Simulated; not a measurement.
**Relaxation: CuSiO3**

The command:

```bash
dft run input.yaml --threads 2 --pin off --max-ram 3584MiB --backend cpu --events-out ev --progress --plain --runs-dir out
```

The input file (plane waves):

```yaml
crystal:
  lattice:
    - [5.080152, 0.0, 0.0]
    - [-2.540076, 4.399543, 0.0]
    - [0.0, -2.933025, 5.465718]
  atoms:
    - { symbol: Cu, position: [0.0, 0.0, 0.0] }
    - { symbol: Cu, position: [0.5, 0.0, 0.5] }
    - { symbol: Si, position: [0.25, 0.5, 0.75] }
    - { symbol: Si, position: [0.75, 0.5, 0.25] }
    - { symbol: O, position: [0.5181, 0.5, 0.75] }
    - { symbol: O, position: [0.25, 0.7681, 0.75] }
    - { symbol: O, position: [0.9819, 0.2319, 0.75] }
    - { symbol: O, position: [0.4819, 0.5, 0.25] }
    - { symbol: O, position: [0.75, 0.2319, 0.25] }
    - { symbol: O, position: [0.0181, 0.7681, 0.25] }
  symmetry: { tolerance: 0.0003 }
kpoints:
  mp_grid: { grid: [5, 5, 5], shift: [0, 0, 0] }
magnetization:
  spin_polarized: false
scf:
  occupations: { method: fermi_dirac }
  lower_state_search: "off"
hamiltonian:
  pseudopotentials: { kind: paw }
  xc: pbe
basis:
  ecutwfc: 420
  fft_grid_basis: typed
relax:
  max_steps: 40
  cell: { p_target: 0.0 }
output:
  forces: true
  stress: true
  eigenvalues: true
  bader: true
  populations: true
  elf: true
  write_potential: true
  volumetric_format: npy
  dos:
    e_range: [-12, 8]
    de: 0.05
    projected: { site_lists: { Cu: [Cu], O: [O], Si: [Si] } }
checkpoint:
  read: saved_state
```

Origin of the cell: a known structure type with other elements, at an estimated volume, so it need not be a known compound.

The smearing width isn't typed, so it takes its default of 0.1 eV.

The saved state is a converged single point of the same cell.

Steps («new basis» is an SCF on plane waves selected anew at the same cell):

| step | ΔF (meV/atom) | max force component (eV/Å) | P (GPa) | volume (Å³) | SCF iterations | step was |
| --- | --- | --- | --- | --- | --- | --- |
| 1 | 0.0 | 18.850 | 55.39 | 122.16 | 7 | accepted |
| 2 | -832.1 | 8.180 | 26.33 | 113.55 | 8 | accepted |
| 3 | -1087.9 | 3.054 | 10.48 | 109.11 | 8 | accepted |
| 4 | -1140.5 | 0.498 | -4.49 | 110.65 | 8 | accepted |
| 5 | -1145.6 | 0.048 | -0.91 | 109.40 | 7 | accepted |
| 6 | -1146.4 | 0.018 | -0.02 | 108.61 | 6 | accepted |
| 7 | -1146.5 | 0.000 | 0.00 | 108.54 | 6 | accepted |
| 8 | -1143.7 | 0.002 | -0.39 | 108.54 | 7 | new basis |
| 9 | -1144.1 | 0.013 | 0.32 | 107.80 | 6 | accepted |
| 10 | -1144.0 | 0.000 | 0.00 | 108.10 | 6 | accepted |
| 11 | -1143.8 | 0.000 | -0.02 | 108.10 | 6 | new basis |

Before:

Space group R-3c (No. 167); the run's cell has a = 5.080 Å, b = 5.080 Å, c = 6.203 Å, α = 114.17°, β = 90.00°, γ = 120.00°. Shortest distances: O–Si 1.36 Å, Cu–O 2.33 Å, O–O 2.36 Å, Cu–Si 3.24 Å.

The relaxed structure.

Space group R-3c (No. 167); the run's cell has a = 5.025 Å, b = 5.025 Å, c = 5.732 Å, α = 116.00°, β = 90.00°, γ = 120.00°. Shortest distances: O–Si 1.60 Å, Cu–O 2.11 Å, O–O 2.78 Å, Cu–Si 3.15 Å.

```yaml
crystal:
  lattice:
    - [5.02500, 0.00000, 0.00000]
    - [-2.51250, 4.35178, 0.00000]
    - [0.00000, -2.90118, 4.94329]
  atoms:
    - { symbol: Cu, position: [0.00000, 0.00000, 0.00000] }
    - { symbol: Cu, position: [0.50000, 0.00000, 0.50000] }
    - { symbol: Si, position: [0.25000, 0.50000, 0.75000] }
    - { symbol: Si, position: [0.75000, 0.50000, 0.25000] }
    - { symbol: O, position: [0.56885, 0.50000, 0.75000] }
    - { symbol: O, position: [0.25000, 0.81885, 0.75000] }
    - { symbol: O, position: [0.93115, 0.18115, 0.75000] }
    - { symbol: O, position: [0.43115, 0.50000, 0.25000] }
    - { symbol: O, position: [0.75000, 0.18115, 0.25000] }
    - { symbol: O, position: [0.06885, 0.81885, 0.25000] }
```

- Free energy lowered by: 1143.8 meV/atom
- Volume change: -11.51 %
- Final pressure: -0.02 GPa
- Relaxation steps listed: 11

Caveats: no moments, though an odd count or open d shells may carry them; the given cell is far from equilibrium, with atoms too close or a volume far off; the k mesh is coarse if the cell is a metal; the relaxation held the start's symmetry, so the end may be a saddle point.

Time: 82 s on 2 threads of Arm Neoverse V2, with other jobs on the host, peak memory 0.48 GiB, from a saved density.
